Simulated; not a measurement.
Theory: DFT PBE, scalar-relativistic, plane waves, PAW. Settings: cutoff 420 eV, Γ-centred meshes spaced at most about 0.3 Å⁻¹, and about 0.25 Å⁻¹ or finer for metals (2π included), Gaussian smearing. Spin is collinear.

These are static total energies at zero pressure.

Question: Order these relaxed structures of MnSi₄ by energy, lowest first, with the energy over the lowest of them.
A.
(parallel moments up to 1.1 μB)
Space group Im-3m (No. 229). a = 5.299 Å, b = 5.299 Å, c = 5.299 Å, α = 90.00°, β = 90.00°, γ = 90.00°
```csv
atom,site,symmetry,x,y,z
Mn,2a,m-3m,0.0000,0.0000,0.0000
Si,8c,.-3m,0.2500,0.2500,0.2500
```

B.
(parallel moments up to 2.5 μB)
Space group P6/mmm (No. 191). a = 2.626 Å, b = 2.626 Å, c = 12.413 Å, α = 90.00°, β = 90.00°, γ = 120.00°
```tsv
atom	site	symmetry	x	y	z
Mn	1a	6/mmm	0.0000	0.0000	0.0000
Si	2e	6mm	0.0000	0.0000	0.4000
Si	2e	6mm	0.0000	0.0000	0.8043
```

C.
(parallel moments up to 3.5 μB)
Space group P6/mmm (No. 191). a = 5.079 Å, b = 5.079 Å, c = 4.636 Å, α = 90.00°, β = 90.00°, γ = 120.00°
```csv
atom,site,symmetry,x,y,z
Mn,1b,6/mmm,0.0000,0.0000,0.5000
Si,3f,mmm,0.5000,0.0000,0.0000
Si,1a,6/mmm,0.0000,0.0000,0.0000
```

Answer: A (0 meV/atom), B (349 meV/atom), C (797 meV/atom). Counting Si atoms around Mn (those within 1.25 times the shortest such distance or 1.15 times the sum of covalent radii): A has Mn 8; B has Mn 2; C has Mn 2. B holds Si–Si nets (shortest 2.48 Å); C holds Si–Si nets (shortest 2.54 Å) (bonds between like non-metal atoms; other contacts aren't counted). All come from invented guesses. Even the lowest of the cells shown lies +0.11 eV/atom against the elements.

The magnetic state reached may not be the lowest. Cells relaxed within their symmetry can be saddle points. Some structure types and database cells were kept out of the candidates from the start, so a known form may be missing.
